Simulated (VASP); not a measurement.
# Bi₂Se₃: energy to pull the layers apart

Bi₂Se₃, R-3m (no. 166), 5 atoms in the cell. RPBE with D3(BJ); PAW potentials Bi_d, Se (PBE set).

## Input

INCAR:
```
SYSTEM = Bi2Se3
PREC = Accurate ; ENCUT = 450
EDIFF = 1E-7 ; ISMEAR = 0
SIGMA = 0.02 ; LREAL = .FALSE.
LASPH = .TRUE. ; GGA_COMPAT = .FALSE.
ALGO = Normal ; NELM = 150
ISIF = 2 ; LWAVE = .FALSE.
LCHARG = .FALSE. ; GGA = RP
IVDW = 12 ; KPAR = 4
VDW_RADIUS = 50.0 ; VDW_CNRADIUS = 21.0
```

KPOINTS:
```
Automatic mesh
0
Gamma
  5 5 5
  0 0 0
```

POSCAR.step1:
```
Bi2Se3
1.0
    2.0715000000      1.1959810826      9.5453333333
   -2.0715000000      1.1959810826      9.5453333333
    0.0000000000     -2.3919621653      9.5453333333
Bi Se
2 3
Direct
    0.5992000000      0.5992000000      0.5992000000
    0.4008000000      0.4008000000      0.4008000000
    0.7883000000      0.7883000000      0.7883000000
    0.2117000000      0.2117000000      0.2117000000
    0.0000000000      0.0000000000      0.0000000000
```

POSCAR.step2:
```
Bi2Se3
1.0
    2.0715000000      1.1959810826     21.5453333333
   -2.0715000000      1.1959810826     21.5453333333
    0.0000000000     -2.3919621653     21.5453333333
Bi Se
2 3
Direct
    0.6367765830      0.6367765830      0.6367765830
    0.3632234170      0.3632234170      0.3632234170
    0.7205544710      0.7205544710      0.7205544710
    0.2794455290      0.2794455290      0.2794455290
    0.0000000000      0.0000000000      0.0000000000
```

Commands (each step's output is kept before the next begins):
```
cat potpaw_PBE.64/Bi_d/POTCAR potpaw_PBE.64/Se/POTCAR > POTCAR
cp POSCAR.step1 POSCAR
mpirun -np 4 vasp_std > vasp.out
rm WAVECAR CHG
cp POSCAR.step2 POSCAR
mpirun -np 4 vasp_std > vasp.out
```

## Result

- Separation energy at the given spacing (meV/Å²): 38.0
- Stress along the normal (GPa): -9.20

VASP 6.6.1 took 1208 s on 4 cores (Intel Xeon 6975P-C (Granite Rapids)), a shared host.
